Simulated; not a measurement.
## Gradients around a point defect in ZnS with fluorine replacing S

Defect: fluorine replacing S, cell charge +1, 24 atoms; a supercell of ZnS (space group P6_3mc) built from a COD entry, with the ions relaxed around the defect (PBE).

Space group P31m (No. 157); a = 6.6211, c = 12.5200 Å, γ = 120.00°.

| site | Wyckoff | site symmetry | x | y | z |
| --- | --- | --- | --- | --- | --- |
| Zn1 | 3c | ..m | 0.6643 | 0.6643 | 0.9969 |
| Zn4 | 3c | ..m | 0.6685 | 0.6685 | 0.5043 |
| Zn7 | 1a | 3.m | 0.0000 | 0.0000 | 0.2163 |
| Zn8 | 2b | 3.. | 0.3333 | 0.6667 | 0.2503 |
| Zn10 | 3c | ..m | 0.0000 | 0.6646 | 0.7506 |
| S13 | 3c | ..m | 0.6627 | 0.6627 | 0.1876 |
| S16 | 3c | ..m | 0.6700 | 0.6700 | 0.6875 |
| F | 1a | 3.m | 0.0000 | 0.0000 | 0.4654 |
| S20 | 2b | 3.. | 0.3333 | 0.6667 | 0.4374 |
| S22 | 3c | ..m | 0.0000 | 0.6676 | 0.9375 |

One atom of each set is listed.

Level of theory: DFT, r2SCAN, plane waves and PAW, scalar-relativistic, 500 eV cutoff, Γ-centred 3×3×2 k-points, Fermi–Dirac smearing 0.01 eV, cell charge +1.

V_zz is the principal component of the electric field gradient with the largest magnitude, η = (V_xx − V_yy)/V_zz and C_Q = eQV_zz/h.

Moments used: Q(67Zn) = 122.0 mb; Q(33S) = -69.40 mb. A dash for C_Q marks nuclei without such a moment.

The last gradient column comes from a run on the pure host: its own cell of 8 atoms at the same lattice, r2SCAN, 10×10×3 k-points, ions relaxed with PBE. Small differences can come from the two k-meshes.

(1) List the sites by distance from the defect with their parameters.

Answers

(1) The run is not spin-polarised.

| site | atoms alike | distance (Å) | V_zz (10²¹ V/m²) | η | C_Q (MHz) | V_zz (η) in the pure host |
| --- | --- | --- | --- | --- | --- | --- |
| F | 1 | 0.00 | -6.92 | 0.00 | – | S 0.20 (0.00) |
| Zn4 | 3 | 2.25 | 6.95 | 0.41 | 20.5 | 0.15 (0.00) |
| Zn7 | 1 | 3.12 | 15.06 | 0.00 | 44.4 | 0.007 (0.00) |
| S16 | 3 | 3.54 | 1.84 | 0.18 | -3.08 | 0.094 (0.00) |
| S20 | 2 | 3.84 | -2.10 | 0.00 | 3.53 | 0.20 (0.00) |
| S13 | 3 | 4.13 | 1.93 | 0.11 | -3.23 | 0.094 (0.00) |
| Zn10 | 3 | 4.20 | -0.35 | 0.15 | -1.03 | 0.007 (0.00) |
| Zn8 | 2 | 4.68 | -0.039 | 0.00 | -0.114 | 0.007 (0.00) |
| Zn1 | 3 | 6.27 | 1.98 | 0.25 | 5.85 | 0.15 (0.00) |
| S22 | 3 | 6.31 | 0.40 | 0.09 | -0.668 | 0.20 (0.00) |

Against the pure host, among the host's own atoms, the gradient tensor moves most on Zn7 at 3.12 Å, by 15.06 along its most changed direction (V_zz from 0.007 to 15.06); on S22, the farthest listed (6.31 Å), it moves by 0.23. On Zn4 and S13 the largest value lies along another axis than in the host, so the two V_zz can't be compared directly. On S20 the defect's part outweighs the host's, and V_zz turns sign along the same axis.

The impurity has 3 Zn at 2.25 Å; also 1 Zn at 3.12 Å.

The defect repeats with the cell of 24 atoms, so it feels its images. S20, Zn8, Zn1 and S22 lie about as near to a second image as to the first, so V_zz and η there (zeros too) aren't those beside a lone defect. The relaxation keeps the site symmetry 3m of the start, so the impurity can move only along its axis; a start off the site could end lower. A uniform background compensates the cell's charge. With these PAW files V_zz is typically within 2 to 3 % of all-electron values, but misses above 10 % occur on Zn.

Of two timed runs behind this (inputs of 8 to 24 atoms), the shorter needed 1.7 min of wall time and the longer 2.5 min, on one thread of Arm Neoverse N1 or Arm Neoverse V2. Launch command: `dft run input.yaml --threads 1 --pin off --max-ram 3072MiB --backend cpu --events-out ev --progress --plain --runs-dir out`. The machines were shared, and the program was a development build.
